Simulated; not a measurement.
## Computed properties of GeSe₂

```xyz
3
Lattice="0.0000 3.2990 3.2990 3.2990 0.0000 3.2990 3.2990 3.2990 0.0000" Properties=species:S:1:pos:R:3 pbc="T T T"
Ge    0.0000    0.0000    0.0000
Se    1.6495    1.6495    1.6495
Se    4.9485    4.9485    4.9485
```

Atom numbers follow the list: Ge1, Se2, Se3.

Conventional cell: a = 6.598 Å, b = 6.598 Å, c = 6.598 Å, α = 90.00°, β = 90.00°, γ = 90.00°. Around Ge (atom 1) lie 8 Se at 2.86 Å. Around Se (atom 2) lie 4 Ge at 2.86 Å.

The structure comes from a relaxation in the same program, started in the fluorite type, and has space group Fm-3m. Whether it is a known phase or the ground state wasn't checked.

Levels of theory: DFT, PBE, all-electron LAPW, scalar-relativistic; DFT, PBE, PAW with the program's default frozen-core files, scalar-relativistic.

For LAPW: a Γ-centred 13×13×13 k mesh, Fermi–Dirac smearing of 0.05 eV, basis error target 1 meV/atom, no spin polarisation. PAW takes a cutoff of 420 eV at this cell. The runs share mesh, smearing and spin set-up. Values come from LAPW unless marked.

* Band gap: none: bands cross the Fermi level, a metal
* Density of states at the Fermi level (0.2 eV bin): 2.43 states/eV per cell
* Löwdin charges (with 0.13 e of the cell spilling out of the atomic basis, so their sizes and signs hang on that basis): Ge1 0.15, Se2 -0.01 e
* Bader charges (from the PAW run): Ge1 +0.69, Se2 -0.35 e
* Volume per atom: 23.94 Å³
* Pressure at this cell: 0.04 GPa

Timing: of two timed runs behind this (inputs of 3 atoms), the shorter needed 26 s of wall time and the longer 52 s, on one thread (processor not recorded). The program was a development build.
